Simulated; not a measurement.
Start of a relaxation of SiS2:

```
CELL_PARAMETERS angstrom
3.18538 0.00000 0.00000
-1.59269 2.75862 0.00000
0.00000 0.00000 11.07395
ATOMIC_POSITIONS crystal
Si 0.66667 0.33333 0.11590
Si 0.33333 0.66667 0.61590
S 0.00000 0.00000 0.00000
S 0.33333 0.66667 0.23180
S 0.00000 0.00000 0.50000
S 0.66667 0.33333 0.73180
```

Method: DFT PBE+D3(BJ), scalar-relativistic, plane waves, PAW. Cutoff 420 eV, Gaussian smearing, Γ-centred meshes. Cell and atoms relax first on a coarse mesh and then on a converged one. In between, the cell is made exact in the group found at 0.06 Å. The steps can't lower the symmetry of their start. No spin polarisation.

A guess keeps its type if space group and coordination stay and the shape of the cell changes little (axis ratios within about 15 %, angles within 6°); the volume may change.

Question: Does this structure survive the relaxation?

Answer: It keeps its type. The symmetry stays P6_3mc (No. 186). The volume per atom grows by 9.7 %, from 16.2 to 17.8 Å³. The shortest distance goes from 2.24 Å (Si–S) to 2.30 Å (Si–S). The ratio c/a of the conventional cell changes by a factor of 1.02. Counting neighbours within 15 % of an atom's shortest distance, the start has S 3, Si 6 and the end S 3, Si 6.

Formation energies are uncorrected and refer to the elements' standard structures at the same level.

Question: At what energy does it end?

Answer: −0.644 eV/atom. It lies below the elements, which doesn't yet make it stable against other compounds or structures.

The last run used a 12×12×4 mesh (in the run's order of axes) for its 6-atom cell and Gaussian smearing of 0.02 eV. Symmetry constrained the relaxation, so the result can be a saddle point.

Wall times with 6 atoms in the input, where recorded: PBE+D3(BJ) single point, 5.6 s; PBE+D3(BJ) cell relaxation (2 runs), 27 s to 1.8 min each. They ran on one thread of Intel Xeon at 2.5 GHz (Skylake/Cascade Lake). Launch command: `dft run input.yaml --threads 1 --pin off --max-ram 2560MiB --backend cpu --events-out ev --progress --plain --runs-dir out`. This isn't a like-for-like benchmark. The hosts were shared with other jobs. The program was a development build.
